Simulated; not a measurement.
The cell was built from the CdI2 type and relaxed in the same program, and has space group P-3m1; it needn't be a known or the stable phase.

An input for YbI2: DFT, PBE, all-electron LAPW, scalar-relativistic.

Command: `dft run input.yaml --threads 1 --pin off --max-ram 3072MiB --backend cpu --events-out ev --progress --plain --runs-dir out` The run took about 78 s on 1 thread of a shared machine.

```yaml
crystal:
  lattice:
    - [4.500828662, 0.0, 0.0]
    - [-2.250414331, 3.8978319594, 0.0]
    - [0.0, 0.0, 7.8721111979]
  atoms:
    - { symbol: Yb, position: [0.0, 0.0, 0.0] }
    - { symbol: I, position: [0.3333333333, 0.6666666667, 0.2267249583] }
    - { symbol: I, position: [0.6666666667, 0.3333333333, 0.7732750417] }
kpoints:
  mp_grid: { grid: [9, 9, 5] }
  band_path:
    path:
      - [0.0, 0.0, 0.0]
      - [0.5, 0.0, 0.0]
      - [0.3333333333, 0.3333333333, 0.0]
      - [0.0, 0.0, 0.0]
      - [0.0, 0.0, 0.5]
      - [0.5, 0.0, 0.5]
      - [0.3333333333, 0.3333333333, 0.5]
      - [0.0, 0.0, 0.5]
      - [0.5, 0.0, 0.5]
    npoints: 8
scf:
  occupations: { method: fermi_dirac, width: 0.05 }
hamiltonian:
  xc: pbe
  pseudopotentials: { kind: all_electron, lapw: { basis_error: 0.0005 } }
output:
  forces: true
  stress: true
  eigenvalues: true
  populations: true
  dos: { projected: true, de: 0.2, e_range: [-14, 8] }
```

Set-up and iterations as logged by the program (the results part is left out, to be predicted):

```
Yb: projections on atomic orbitals take those of the free atom 1s2 2s2 2p6 3s2 3p6 3d10 4s2 4p6 4d10 4f14 5s2 5p6 5d0 6s2, of charge +0.00 (hamiltonian.pseudopotentials.projection_atoms)
I: projections on atomic orbitals take those of the free atom 1s2 2s2 2p6 3s2 3p6 3d10 4s2 4p6 4d10 5s2 5p5, of charge +0.00 (hamiltonian.pseudopotentials.projection_atoms)
LAPW: plane waves up to 7.822 Å⁻¹, error target 5.0e-4 eV per atom; small_component_spin mean_spin; I in spheres of 1.464 Å, 25 of its electrons in bands, Dirac shells []; Yb in spheres of 1.689 Å, 34 of its electrons in bands, Dirac shells []
Engine: dft
Pseudopotentials: kind: all_electron
Pseudopotential: Yb, LAPW, valence charge 34, Koelling and Harmon's equation, gaussian nucleus
Pseudopotential: I, LAPW, valence charge 25, Koelling and Harmon's equation, gaussian nucleus
Functional definition: PBE
  parameter kappa = 0.804
  parameter beta = 0.06672455060314922
  exchange = pbe_x(kappa = kappa, mu = beta*pi^2/3)
  correlation = pbe_c(beta = beta)
Crystal: 3 atoms, lattice volume = 138.104 Å³
Basis set: ecut = 233.11380317222083 eV, 1135 PW (Γ), exchange–correlation at level 2
Bands: 51, of which v1, the nominal top of the filled ones, is band 42 counted from 1 (41 counted from 0)
Symmetry: 12 space group operations
Space group: P-3m1 (ITA 164), of the structure as read, at distance tolerance 5.2e-5 Å
k-points: 50 of 405
Non-local potential: Yb, projectors of the file, none
Non-local potential: I, projectors of the file, none
Initial density: superposition of atomic densities (chi_scale 0.1, normalization cell)
Initial wavefunctions: plane waves of lowest kinetic energy (no species holds an atomic orbital)
Functional: x = pbe(κ = 0.804, μ = 0.2195149727645171), c = pbe(β = 0.06672455060314922)
iter 1 solved again at ethr=7.14e-4 eV; its pass at ethr=1.00e-1 eV (dr2=6.00e-1 eV) is discarded
SCF iter   1: F=—  HF=-769831.695237 eV  |F-HF|=—  |Δ(HF+E_count)|=         —  Δρ=1.41e-2  dr2=6.02e-1  ethr=7.14e-4  ⟨swp⟩=2.6  Hψ=16158  notcnv=0
SCF iter   2: F=—  HF=-769831.707062 eV  |F-HF|=—  |Δ(HF+E_count)|=   1.18e-2  Δρ=7.34e-3  dr2=4.01e-1  ethr=7.14e-4  ⟨swp⟩=3.1  Hψ=8447  notcnv=0
iter 3 solved again at ethr=2.22e-5 eV; its pass at ethr=4.77e-4 eV (dr2=1.87e-2 eV) is discarded
SCF iter   3: F=—  HF=-769831.492799 eV  |F-HF|=—  |Δ(HF+E_count)|=   2.14e-1  Δρ=2.59e-3  dr2=1.87e-2  ethr=2.22e-5  ⟨swp⟩=2.0  Hψ=13088  notcnv=0
SCF iter   4: F=—  HF=-769831.483081 eV  |F-HF|=—  |Δ(HF+E_count)|=         —  Δρ=2.75e-3  dr2=2.53e-2  ethr=2.22e-5  ⟨swp⟩=3.0  Hψ=8064  notcnv=0
the basis was enlarged: its passes take 779.8 KiB over the memory plan, 1 of 1 planned eigensolver slots
SCF iter   5: F=—  HF=-769831.480309 eV  |F-HF|=—  |Δ(HF+E_count)|=   2.77e-3  Δρ=1.68e-3  dr2=1.08e-2  ethr=2.22e-5  ⟨swp⟩=2.0  Hψ=7368  notcnv=0
SCF iter   6: F=—  HF=-769831.481121 eV  |F-HF|=—  |Δ(HF+E_count)|=   8.12e-4  Δρ=6.18e-4  dr2=1.92e-3  ethr=1.28e-5  ⟨swp⟩=2.1  Hψ=7514  notcnv=0
SCF iter   7: F=—  HF=-769831.481073 eV  |F-HF|=—  |Δ(HF+E_count)|=   4.76e-5  Δρ=1.27e-4  dr2=3.78e-5  ethr=2.29e-6  ⟨swp⟩=2.7  Hψ=7638  notcnv=0
SCF iter   8: F=—  HF=-769831.480946 eV  |F-HF|=—  |Δ(HF+E_count)|=   1.27e-4  Δρ=8.25e-5  dr2=1.96e-5  ethr=4.50e-8  ⟨swp⟩=2.3  Hψ=7587  notcnv=0
SCF iter   9: F=—  HF=-769831.480920 eV  |F-HF|=—  |Δ(HF+E_count)|=   2.61e-5  Δρ=2.57e-5  dr2=4.39e-6  ethr=2.34e-8  ⟨swp⟩=3.0  Hψ=7888  notcnv=0
SCF iter  10: F=—  HF=-769831.480920 eV  |F-HF|=—  |Δ(HF+E_count)|=   3.28e-7  Δρ=9.53e-6  dr2=6.30e-7  ethr=5.22e-9  ⟨swp⟩=2.7  Hψ=7594  notcnv=0
SCF iter  11: F=-769831.480920 eV  HF=-769831.480920 eV  |F-HF|=1.72e-8  |Δ(HF+E_count)|=   2.98e-7  Δρ=3.97e-6  dr2=5.12e-8  ethr=7.49e-10  ⟨swp⟩=3.0  Hψ=7804  notcnv=0
```

Where the f shell is localised, expect the real compound to differ from this run without U.

(1) What pressure will this run report?

(2) Is there a band gap?

## Answers

(1) 0.02 GPa (positive in compression).

(2) 0.96 eV, indirect from Γ to M (0.5, 0, 0) (the direct gap is only 0.03 eV larger).
